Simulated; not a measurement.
A crystal relaxed with r2SCAN in a plane-wave code has space group Amm2 (No. 38) and a = 4.242 Å, b = 8.493 Å, c = 12.002 Å.

```tsv
atom	site	x	y	z
P	2a	0.0000	0.5000	0.4994
Sb	4e	0.5000	0.7489	0.2497
Sb	2a	0.0000	0.5000	0.0021
Xx	2b	0.5000	0.5000	0.3883
Xx	4d	0.0000	0.7669	0.1179
Xx	2b	0.5000	0.5000	0.8749
```

r2SCAN gives a direct gap of 0.76 eV at Γ. HSE06 gives a direct gap of 1.03 eV at Γ. Meshes: r2SCAN 6×4×4, HSE06 4×2×2.

Task: Which element is Xx?
A. In
B. Al
C. Ga
D. Tl

Result: B. Xx is Al: an ordered 8-atom cell of Al4Sb3P on the zincblende lattice (Amm2). P is surrounded by 4 Al at 2.44–2.51 Å; Sb is surrounded by 4 Al at 2.61–2.69 Å; Sb is surrounded by 4 Al at 2.61–2.66 Å; Al is surrounded by 2 P at 2.51 Å and 2 Sb at 2.69 Å; Al is surrounded by 1 P at 2.44 Å and 3 Sb at 2.65–2.66 Å; Al is surrounded by 4 Sb at 2.61 Å.

Simulation only: spin-unpolarised, and no claim that this is the phase found in nature.

No spin-orbit coupling is included; it can move band edges with weight on the heavy atoms by tenths of an eV.

The meshes of the hybrids are coarse, so their gaps aren't converged to the digits shown.

Cost: 6 timed runs behind this (inputs of 8 atoms) took 14 to 77 s of wall time each (median 42 s), on 4 threads of Arm Neoverse V2. Of these: r2SCAN single point, 14 s; r2SCAN relaxation, 51 s; HSE06 single point, 77 s. Each time covers all that its run computed. The hosts were shared with other jobs. The program was a development build.
